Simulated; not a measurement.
Method: DFT PBE, scalar-relativistic, plane waves, PAW. Cutoff 420 eV, Γ-centred meshes of about 0.25 Å⁻¹ or finer for metals and 0.3 Å⁻¹ for insulators (2π included), Gaussian smearing. No spin polarisation.

Temperature and zero-point effects are left out.

Compare these two cells of Y₂Be₂Te₃S₂, each relaxed at this level.

A.

```cif
data_structure
_symmetry_space_group_name_H-M 'I4/mmm'
_symmetry_Int_Tables_number 139
_cell_length_a 5.5832
_cell_length_b 5.5832
_cell_length_c 13.8286
_cell_angle_alpha 90.000
_cell_angle_beta 90.000
_cell_angle_gamma 90.000
_cell_volume 431.07
loop_
_atom_site_label
_atom_site_type_symbol
_atom_site_symmetry_multiplicity
_atom_site_Wyckoff_symbol
_atom_site_fract_x
_atom_site_fract_y
_atom_site_fract_z
_atom_site_occupancy
Y1 Y 4 c 0.00000 0.50000 0.00000 1
Be1 Be 4 e 0.00000 0.00000 0.24247 1
Te1 Te 4 d 0.50000 0.00000 0.25000 1
Te2 Te 2 b 0.50000 0.50000 0.00000 1
S1 S 4 e 0.50000 0.50000 0.40190 1
```

B.

```cif
data_structure
_symmetry_space_group_name_H-M 'Cmmm'
_symmetry_Int_Tables_number 65
_cell_length_a 8.1304
_cell_length_b 8.6899
_cell_length_c 6.2796
_cell_angle_alpha 90.000
_cell_angle_beta 90.000
_cell_angle_gamma 90.000
_cell_volume 443.67
loop_
_atom_site_label
_atom_site_type_symbol
_atom_site_symmetry_multiplicity
_atom_site_Wyckoff_symbol
_atom_site_fract_x
_atom_site_fract_y
_atom_site_fract_z
_atom_site_occupancy
Y1 Y 4 e 0.25000 0.25000 0.00000 1
Be1 Be 4 j 0.50000 0.38675 0.50000 1
Te1 Te 4 f 0.25000 0.25000 0.50000 1
Te2 Te 2 a 0.00000 0.00000 0.00000 1
S1 S 2 c 0.50000 0.00000 0.50000 1
S2 S 2 b 0.50000 0.00000 0.00000 1
```

Problem. Which would you expect to be lower, and how large is the difference?

Solution. A is lower, by 0.33 eV/atom. A has space group I4/mmm (No. 139), 23.9 Å³/atom and no gap on its mesh; B has space group Cmmm (No. 65), 24.6 Å³/atom and no gap. Counting S or Te atoms around Be and Y (for each partner element, those within 1.25 times its shortest distance or 1.15 times the sum of covalent radii, where it is the nearest in units of that sum or under 1.3; a plus sign parts groups by distance over the sum of covalent radii), A has Y 2+6, Be 1+4 and B has Y 6, Be 2. In A, Y is surrounded by 2 Te at 2.79 Å, 4 S at 3.10 Å and 2 Te at 3.46 Å; Be is surrounded by 1 S at 2.00 Å and 4 Te at 2.79 Å; around Te on a site of symmetry -4m2 lie 4 Be at 2.79 Å and 2 Y at 3.46 Å; around S lie 1 Be at 2.00 Å, 1 S at 2.71 Å and 4 Y at 3.10 Å; 1 more site not described. In B, around Y lie 2 S at 2.98 Å and 4 Te at 2.98–3.14 Å; Be has 1 Be at 1.97 Å, 2 Te at 2.35 Å, 2 Te at 3.29 Å and 1 S at 3.36 Å; Te on a site of symmetry 2/m is surrounded by 2 Be at 2.35 Å, 2 S at 2.98 Å and 2 Y at 3.14 Å; S on its first site has 4 Te at 2.98 Å, 2 S at 3.14 Å and 2 Be at 3.36 Å; 2 more sites not described. Both come from trial cells of a structure search, whose lowest cell (P1, 31.1 Å³/atom) lies 0.31 eV/atom below the lower of the two.

These runs have no spin–orbit coupling, which can matter for Te. With atoms moved at random, A (by 0.31 eV/atom) fell into a lower structure. B had no clear such test and can be a saddle point. Some structure types and database cells were kept out of the candidates from the start, so a known form may be missing.

Wall times, where recorded: PBE cell relaxation (3 runs, 9 atoms), 4.4 to 8.1 min each on 1 to 4 threads; PBE phonon run, 25 min on 3 threads. They ran on Arm Neoverse N1. Launch command of the longest: `dft run input.yaml --threads 3 --pin off --max-ram 7680MiB --backend cpu --events-out ev --progress --plain --runs-dir out`. The times give a sense of scale, and aren't a controlled comparison. The hosts were shared, so the times are rough. The program was a development build.
